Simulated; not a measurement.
Structure relaxation of Os3Rh

The calculation used an electronic-structure code, DFT PBE, scalar-relativistic, plane waves, PAW. Cutoff 420 eV, Γ-centred k mesh, Gaussian smearing, no spin polarisation in the final step.

Os3Rh was placed on the Cu3Au (L1_2) structure type (Pm-3m, No. 221), with Rh in place of Au, Os in place of Cu, at a guessed volume.

```
Os Rh
1.0
     3.72232    0.00000    0.00000
     0.00000    3.72232    0.00000
     0.00000    0.00000    3.72232
Os Rh
3 1
Direct
  0.00000 0.50000 0.50000
  0.50000 0.00000 0.50000
  0.50000 0.50000 0.00000
  0.00000 0.00000 0.00000
```

Cell and atoms relax at zero pressure; the relaxation can't lower the symmetry of the start. After a coarse first stage the cell is made exact in the group found at 0.06 Å.

Formation energies are uncorrected and refer to the elements' standard structures at the same level.

(1) Which crystal results?

(2) What are its volume, energy, density and gap?

## Answers

(1) It keeps Pm-3m (No. 221). The result has the Cu3Au (L1_2) structure. Conventional cell: a = 3.845 Å. Os has 4 Rh at 2.72 Å and 8 Os at 2.72 Å; Rh has 12 Os at 2.72 Å.

```cif
data_structure
_symmetry_space_group_name_H-M 'Pm-3m'
_symmetry_Int_Tables_number 221
_cell_length_a 3.8446
_cell_length_b 3.8446
_cell_length_c 3.8446
_cell_angle_alpha 90.000
_cell_angle_beta 90.000
_cell_angle_gamma 90.000
_cell_volume 56.83
loop_
_atom_site_label
_atom_site_type_symbol
_atom_site_symmetry_multiplicity
_atom_site_Wyckoff_symbol
_atom_site_fract_x
_atom_site_fract_y
_atom_site_fract_z
_atom_site_occupancy
Os1 Os 3 c 0.00000 0.50000 0.50000 1
Rh1 Rh 1 a 0.00000 0.00000 0.00000 1
```

(2) The volume per atom is 14.21 Å³ and the density is 19.68 g/cm³. The energy over the elements is 0.11 eV/atom. The gap on the 12×12×12 mesh is 0 eV (a metal).

The final run used a 12×12×12 mesh on its 4-atom cell and 0.10 eV smearing. The k mesh leaves about 4 meV/atom of noise in metals. Spin–orbit coupling is left out. A later test with randomly moved atoms came back to it.

Cost: 5 runs of about 5.6 core-minutes in all, on Intel Xeon Platinum 8488C (Sapphire Rapids) (shared hosts).